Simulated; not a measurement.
Level of theory: DFT PBE, scalar-relativistic, plane waves, PAW. All cells share a 420 eV cutoff and Γ-centred k meshes spaced at most about 0.3 Å⁻¹ (2π included). No spin polarisation in the final relaxations.

All energies are static (0 K, no zero-point motion).

Two forms of MgZn3O4 were relaxed alike.

A. Space group P-4m2 (No. 115), tetragonal, a = 3.274 Å, c = 9.166 Å. Around Mg lie 4 O at 1.99 Å; Zn on a site of symmetry 2mm has 4 O at 2.00 Å; Zn on a site of symmetry -4m2 is surrounded by 4 O at 2.00 Å; around O on its first site lie 2 Mg at 1.99 Å and 2 Zn at 2.00 Å; O on its second site is surrounded by 4 Zn at 2.00 Å.

B. Space group Cmmm (No. 65), orthorhombic, a = 6.092 Å, b = 8.620 Å, c = 3.054 Å. Mg has 6 O at 2.14 Å; Zn on a site of symmetry 2/m has 6 O at 2.16 Å; Zn on a site of symmetry mmm is surrounded by 6 O at 2.17–2.18 Å; O on a site of symmetry 2mm has 2 Mg at 2.14 Å and 4 Zn at 2.16–2.18 Å; O on a site of symmetry m2m has 1 Mg at 2.14 Å and 5 Zn at 2.16–2.17 Å.

Problem. Which form is favoured at zero pressure, and by what margin per atom?

Solution. A is lower, by 88 meV/atom. A has Mg and Zn ordered on zinc blende sites, space group P-4m2 (No. 115), 12.3 Å³/atom and a gap of 1.18 eV on its mesh; B has Mg and Zn ordered on rock salt sites, space group Cmmm (No. 65), 10.0 Å³/atom and a gap of 1.19 eV. Counting O atoms around Mg and Zn (those within 1.25 times the shortest such distance or 1.15 times the sum of covalent radii), A has Mg 4, Zn 4 and B has Mg 6, Zn 6. The lower one is the more open, so pressure narrows the difference. Both come from invented guesses.

Kohn–Sham gaps at this level usually fall short of measured ones. With atoms moved at random, P-4m2 came back. Other cells relaxed within their symmetry can be saddle points.

Time and hardware: of two of the runs behind this (PBE cell relaxation; inputs of 8 atoms), the shorter took 18 s of wall time and the longer 67 s, on one thread of Intel Xeon 6975P-C (Granite Rapids). Launch command: `dft run input.yaml --threads 1 --pin off --max-ram 2560MiB --backend cpu --events-out ev --progress --plain --runs-dir out`. The hosts were shared, so the times are rough. The program was a development build.
